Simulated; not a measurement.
# SrGaSiH: the cost of one run

Computed with an electronic-structure code (DFT PBE, scalar-relativistic, plane waves, PAW, unless a step names another level, unless a step's input says otherwise).

1 further run of the same task is left out (set aside as unsound or not needed). Runs told in other sessions of the task aren't counted.

## 1. The starting structure

Symmetry: P3m1, No. 156, trigonal system. The conventional cell has a = 4.191 Å, b = 4.191 Å, c = 4.993 Å, α = 90.00°, β = 90.00°, γ = 120.00°. Sr (site symmetry 3m) is surrounded by 3 H at 2.47 Å. Around Ga (site symmetry 3m) lie 1 H at 1.77 Å and 3 Si at 2.48 Å. Si (site symmetry 3m) is surrounded by 3 Ga at 2.48 Å. H (site symmetry 3m) is surrounded by 1 Ga at 1.77 Å and 3 Sr at 2.47 Å.

Coordinates:

```
CELL_PARAMETERS angstrom
4.19109 0.00000 0.00000
-2.09554 3.62959 0.00000
0.00000 0.00000 4.99317
ATOMIC_POSITIONS crystal
Sr 0.66667 0.33333 0.99962
Ga 0.33333 0.66667 0.54907
Si 0.00000 0.00000 0.44423
H 0.33333 0.66667 0.90397
```

It is the end of an earlier relaxation with the same method, from a distorted copy of a database structure. At a tolerance of 0.02 Å it has space group P3m1 (No. 156); it has 18.99 Å³/atom, an uncorrected energy of -0.42 eV/atom over the elements and, on its mesh, gap 0.46 eV.

## 2. Band edges anywhere in the zone

Contents of input.yaml:

```yaml
crystal:
  lattice:
    - [4.191089896, 0.0, 0.0]
    - [-2.095544948, 3.6295903195, 0.0]
    - [0.0, 0.0, 4.9931698838]
  atoms:
    - { symbol: Sr, position: [0.6666666667, 0.3333333333, 0.9996209786] }
    - { symbol: Ga, position: [0.3333333333, 0.6666666667, 0.5490713279] }
    - { symbol: Si, position: [0.0, 0.0, 0.4442330266] }
    - { symbol: H, position: [0.3333333333, 0.6666666667, 0.9039746668] }
basis:
  ecutwfc: 420
kpoints:
  mp_grid: { grid: [12, 12, 8] }
  band_path: { path: [VBM, CBM], npoints: 2 }
hamiltonian:
  xc: pbe
scf:
  occupations: { method: gaussian, width: 0.02 }
output:
  forces: false
  stress: false
  eigenvalues: true
checkpoint:
  read: start.run
  write: ck
  compress: false
  write_wavefunctions: false
  write_every: 100000
```

Started as:

```bash
> dft run input.yaml --threads 1 --pin off --max-ram 2560MiB --backend cpu --events-out ev --progress --plain --runs-dir out
```

**Question.** How long does this run take on 1 thread of Intel Xeon at 2.70GHz, shared host, and how much memory does it need?

About 22 s, with a peak of 0.49 GiB.
